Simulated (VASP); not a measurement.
# Na: refit of a machine-learned force field, by ML_MODE

Na, Im-3m (no. 229), 54 atoms in the cell. PBE, machine-learned force field (refit); PAW potentials Na (PBE set).

| ML_MODE | Force error on the training data (meV/Å) | Energy error on the training data (meV/atom) | Training structures | Local reference configurations | Time (s) |
|---|---|---|---|---|---|
| refit | 8.0 | 5.540 | 291 | 600 | 7.8 |
| refitbayesian | 8.1 | 5.565 | 291 | 600 | 6.6 |

Limits: The training data hold the solid, its melting and the hot liquid, so the errors aren't those of the crystal alone; the errors are on the data that the field was fitted to, not on fresh structures.

## Input of the first row

INCAR:
```
SYSTEM = Na
LCHARG   = .False.        ! write CHGCAR
LWAVE    = .False.        ! write WAVECAR
ML_LMLFF = .True.       
ML_MODE  = refit         
```

KPOINTS:
```
k-points
0
Gamma
  1 1 1
```

POSCAR:
```
Na
1.0
   12.8460000000      0.0000000000      0.0000000000
    0.0000000000     12.8460000000      0.0000000000
    0.0000000000      0.0000000000     12.8460000000
Na
54
Direct
    0.0000000000      0.0000000000      0.0000000000
    0.0000000000      0.0000000000      0.3333333333
    0.0000000000      0.0000000000      0.6666666667
    0.0000000000      0.3333333333      0.0000000000
    0.0000000000      0.3333333333      0.3333333333
    0.0000000000      0.3333333333      0.6666666667
    0.0000000000      0.6666666667      0.0000000000
    0.0000000000      0.6666666667      0.3333333333
    0.0000000000      0.6666666667      0.6666666667
    0.3333333333      0.0000000000      0.0000000000
    0.3333333333      0.0000000000      0.3333333333
    0.3333333333      0.0000000000      0.6666666667
    0.3333333333      0.3333333333      0.0000000000
    0.3333333333      0.3333333333      0.3333333333
    0.3333333333      0.3333333333      0.6666666667
    0.3333333333      0.6666666667      0.0000000000
    0.3333333333      0.6666666667      0.3333333333
    0.3333333333      0.6666666667      0.6666666667
    0.6666666667      0.0000000000      0.0000000000
    0.6666666667      0.0000000000      0.3333333333
    0.6666666667      0.0000000000      0.6666666667
    0.6666666667      0.3333333333      0.0000000000
    0.6666666667      0.3333333333      0.3333333333
    0.6666666667      0.3333333333      0.6666666667
    0.6666666667      0.6666666667      0.0000000000
    0.6666666667      0.6666666667      0.3333333333
    0.6666666667      0.6666666667      0.6666666667
    0.1666666667      0.1666666667      0.1666666667
    0.1666666667      0.1666666667      0.5000000000
    0.1666666667      0.1666666667      0.8333333333
    0.1666666667      0.5000000000      0.1666666667
    0.1666666667      0.5000000000      0.5000000000
    0.1666666667      0.5000000000      0.8333333333
    0.1666666667      0.8333333333      0.1666666667
    0.1666666667      0.8333333333      0.5000000000
    0.1666666667      0.8333333333      0.8333333333
    0.5000000000      0.1666666667      0.1666666667
    0.5000000000      0.1666666667      0.5000000000
    0.5000000000      0.1666666667      0.8333333333
    0.5000000000      0.5000000000      0.1666666667
    0.5000000000      0.5000000000      0.5000000000
    0.5000000000      0.5000000000      0.8333333333
    0.5000000000      0.8333333333      0.1666666667
    0.5000000000      0.8333333333      0.5000000000
    0.5000000000      0.8333333333      0.8333333333
    0.8333333333      0.1666666667      0.1666666667
    0.8333333333      0.1666666667      0.5000000000
    0.8333333333      0.1666666667      0.8333333333
    0.8333333333      0.5000000000      0.1666666667
    0.8333333333      0.5000000000      0.5000000000
    0.8333333333      0.5000000000      0.8333333333
    0.8333333333      0.8333333333      0.1666666667
    0.8333333333      0.8333333333      0.5000000000
    0.8333333333      0.8333333333      0.8333333333
```

Commands:
```
cat potpaw_PBE.64/Na/POTCAR > POTCAR
cp ../ML_AB.train ML_AB
mpirun -np 8 vasp_gam > vasp.out
cp ML_FFN ../ML_FF.fit
```

Changes of the last row against the first:
```
- ML_MODE = refit
+ ML_MODE = refitbayesian
- cp ML_FFN ../ML_FF.fit
+ cp ML_FFN ../ML_FF.train2
```

VASP 6.6.1 took 7.8 s on 8 cores (Intel Xeon 6975P-C (Granite Rapids)), a shared host.
